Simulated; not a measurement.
Computed with DFT PBE, scalar-relativistic, plane waves, PAW. All cells share a 420 eV cutoff and Γ-centred k meshes spaced about 0.3 Å⁻¹ or finer (0.25 for metals, 2π included). Collinear spin where magnetic atoms keep a moment.

Relaxed structures of Sc7W, with energies over the first row. Coordination counts all near atoms (those within 1.25 times the shortest distance at each site; a plus sign parts nearer from farther groups; a slash parts the counts of unlike sites).

```
#   form                                sites  V (Å³/atom)      coordination  ΔE (meV/atom)                             moments
1  P-3m1  Sc 2d, 2d, 2d, 2d, 2d, 2d, 2d; W 2d         23.4  Sc 12/3+9, W 3+3              0        opposed moments up to 0.3 μB
2  P-6m2                  Sc 3k, 3j, 1e; W 1b         22.5       Sc 12, W 12             19                          no moments
3  P-6m2              Sc 2h, 2g, 2h, 1b; W 1a         22.9       Sc 12, W 12             57  ferromagnetic moments up to 0.3 μB
4  Fm-3m                     Sc 4b, 24d; W 4a         22.3       Sc 12, W 12             77                          no moments
```

A further structure, relaxed alike (no moments):

```cif
data_structure
_symmetry_space_group_name_H-M 'Im-3m'
_symmetry_Int_Tables_number 229
_cell_length_a 7.1012
_cell_length_b 7.1012
_cell_length_c 7.1012
_cell_angle_alpha 90.000
_cell_angle_beta 90.000
_cell_angle_gamma 90.000
_cell_volume 358.09
loop_
_atom_site_label
_atom_site_type_symbol
_atom_site_symmetry_multiplicity
_atom_site_Wyckoff_symbol
_atom_site_fract_x
_atom_site_fract_y
_atom_site_fract_z
_atom_site_occupancy
Sc1 Sc 8 c 0.25000 0.25000 0.25000 1
Sc2 Sc 6 b 0.50000 0.00000 0.00000 1
W1 W 2 a 0.00000 0.00000 0.00000 1
```

Question: Place it among the others.

Answer: It is the highest, 153 meV/atom above row 1, with space group Im-3m (No. 229) and 22.4 Å³/atom. Counting all near atoms, this cell has Sc 8+6, W 8+6 and row 1 has Sc 12/3+9, W 3+3. Around Sc on a site of symmetry -3m lie 2 W at 3.07 Å, 6 Sc at 3.07 Å and 6 Sc at 3.55 Å; Sc on a site of symmetry 4/mmm has 8 Sc at 3.07 Å, 2 W at 3.55 Å and 4 Sc at 3.55 Å; around W lie 8 Sc at 3.07 Å and 6 Sc at 3.55 Å.

Even the lowest cell shown lies +0.11 eV/atom against the elements' standard structures at this level. For metals, differences of a few meV/atom aren't resolved. These runs have no spin–orbit coupling, which can matter for W. Another magnetic order may lie lower. Trial moments fell under 0.15 μB along the way in P-6m2, Fm-3m and Im-3m; another start might hold them. With atoms moved at random, row 2 came back. Row 1, row 3, row 4 and the further cell had no clear such test and can be saddle points. Some candidate types were left out of the draw beforehand, so a known form may be missing.

Wall-clock times, where recorded: PBE single point (3 runs, 8 atoms), 15 to 21 s each; PBE cell relaxation (5 runs, 8 to 16 atoms), 22 s to 13 min each. They ran on one thread of Intel Xeon 6975P-C (Granite Rapids). Launch command: `dft run input.yaml --threads 1 --pin off --max-ram 2560MiB --backend cpu --events-out ev --progress --plain --runs-dir out`. The times give a sense of scale, and aren't a controlled comparison. The hosts were shared, and the program was a development build.
